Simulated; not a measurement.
Theory: DFT PBE, scalar-relativistic, plane waves, PAW. Settings: cutoff 420 eV, Γ-centred meshes spaced at most about 0.3 Å⁻¹, and about 0.25 Å⁻¹ or finer for metals (2π included), Gaussian smearing. No spin polarisation.

All energies are static (0 K, no zero-point motion).

Question: Which of these relaxed structures of BeAlS3 is the lowest in energy?
A.

```cif
data_structure
_symmetry_space_group_name_H-M 'P6/mmm'
_symmetry_Int_Tables_number 191
_cell_length_a 5.0958
_cell_length_b 5.0958
_cell_length_c 4.6122
_cell_angle_alpha 90.000
_cell_angle_beta 90.000
_cell_angle_gamma 120.000
_cell_volume 103.72
loop_
_atom_site_label
_atom_site_type_symbol
_atom_site_symmetry_multiplicity
_atom_site_Wyckoff_symbol
_atom_site_fract_x
_atom_site_fract_y
_atom_site_fract_z
_atom_site_occupancy
Be1 Be 1 b 0.00000 0.00000 0.50000 1
Al1 Al 1 a 0.00000 0.00000 0.00000 1
S1 S 3 g 0.50000 0.00000 0.50000 1
```

B.

```cif
data_structure
_symmetry_space_group_name_H-M 'P4/mmm'
_symmetry_Int_Tables_number 123
_cell_length_a 3.8964
_cell_length_b 3.8964
_cell_length_c 7.6975
_cell_angle_alpha 90.000
_cell_angle_beta 90.000
_cell_angle_gamma 90.000
_cell_volume 116.86
loop_
_atom_site_label
_atom_site_type_symbol
_atom_site_symmetry_multiplicity
_atom_site_Wyckoff_symbol
_atom_site_fract_x
_atom_site_fract_y
_atom_site_fract_z
_atom_site_occupancy
Be1 Be 1 b 0.00000 0.00000 0.50000 1
Al1 Al 1 a 0.00000 0.00000 0.00000 1
S1 S 2 e 0.50000 0.00000 0.50000 1
S2 S 1 c 0.50000 0.50000 0.00000 1
```

Answer: B. The other, A, lies 0.46 eV/atom higher. Forms: B P4/mmm; A P6/mmm. Counting S atoms around Al and Be (those within 1.25 times the shortest such distance or 1.15 times the sum of covalent radii; the shortest distance is added where it is long for a bond): B has Be 4, Al 4 from 2.8 Å; A has Be 6 from 2.5 Å, Al 12 from 3.4 Å. Both come from invented guesses. The lowest form computed isn't among them: it has space group P4mm (No. 99), 24.4 Å³/atom and lies 0.44 eV/atom below the best shown. Even the lowest of the cells shown lies +0.20 eV/atom against the elements.

No dispersion correction is applied, so the spacing and binding between layers, chains or molecules are poorly described (P4/mmm), and this can change margins and order among such cells. In P4/mmm, P6/mmm an odd number of electrons in the primitive cell allows no gap without spin; a larger cell or a magnetic state could open one. Cells relaxed within their symmetry can be saddle points. Some candidate types were left out of the draw beforehand, so a known form may be missing.
